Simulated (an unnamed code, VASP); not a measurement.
## One calculation of Cr, two programs

The input INCAR:

```
SYSTEM = Cr
PREC = Accurate ; ENCUT = 520
EDIFF = 1E-6 ; ISMEAR = -1
SIGMA = 0.1 ; LREAL = .False.
LASPH = .True. ; NELM = 100
ALGO = Normal ; ISIF = 2
LWAVE = .False. ; LCHARG = .True.
GGA = RP ; LELF = .True.
LVHAR = .True. ; NBANDS = 12
```

File KPOINTS:

```
Automatic mesh
0
Gamma
  15 15 15
  0 0 0
```

Contents of POSCAR:

```
Cr
1.0
    2.3575839339      0.0000000000      0.0000000000
    0.0000000000      2.3575839339      0.0000000000
    0.0000000000      0.0000000000      2.3575839339
Cr
1
Direct
    0.0000000000      0.0000000000      0.0000000000
```

Input for the unnamed code:

```yaml
crystal:
  lattice:
    - [2.3575839339, 0.0, 0.0]
    - [0.0, 2.3575839339, 0.0]
    - [0.0, 0.0, 2.3575839339]
  atoms:
    - { symbol: Cr, position: [0.0, 0.0, 0.0] }
hamiltonian:
  xc: rpbe
  pseudopotentials:
    kind: paw
    paw:
      Cr: "pseudopotentials/Cr.paw"
basis:
  ecutwfc: 420
  fft_grid_basis: typed
kpoints:
  mp_grid: { grid: [15, 15, 15], shift: [0, 0, 0] }
magnetization:
  spin_polarized: false
scf:
  occupations: { method: fermi_dirac, width: 0.1 }
  lower_state_search: "off"
output:
  stress: true
  write_density: true
  write_potential: true
  elf: true
  volumetric_format: npy
```

Alike in both runs: task single point; functional RPBE; k mesh 15 × 15 × 15; occupations fermi-dirac, width 0.1 eV; no spin polarisation.

|  | VASP | unnamed code |
| --- | --- | --- |
| version | VASP 6.6.1 | unnamed code |
| potentials or method | VASP PAW PBE potentials, release 64 (Cr_pv) | plane waves (420 eV) with PAW, scalar-relativistic |
| plane-wave cutoff (eV) | 520 | 420 |
| valence electrons in the cell | 12 | 14 |

VASP gave:

| Item | Value |
| --- | --- |
| pressure (GPa) | 0.5 |

Task: Which values does the unnamed code return?

Result: Pressure (GPa): 0.7.

The two sets of potentials don't hold the same shells in valence.

Caveats: the PAW data sets were made with another functional, which shifts forces and pressure a little (VASP); the run has no spin polarisation. Spin polarisation is off, so any magnetic state and its effect on volume and gap are missing.
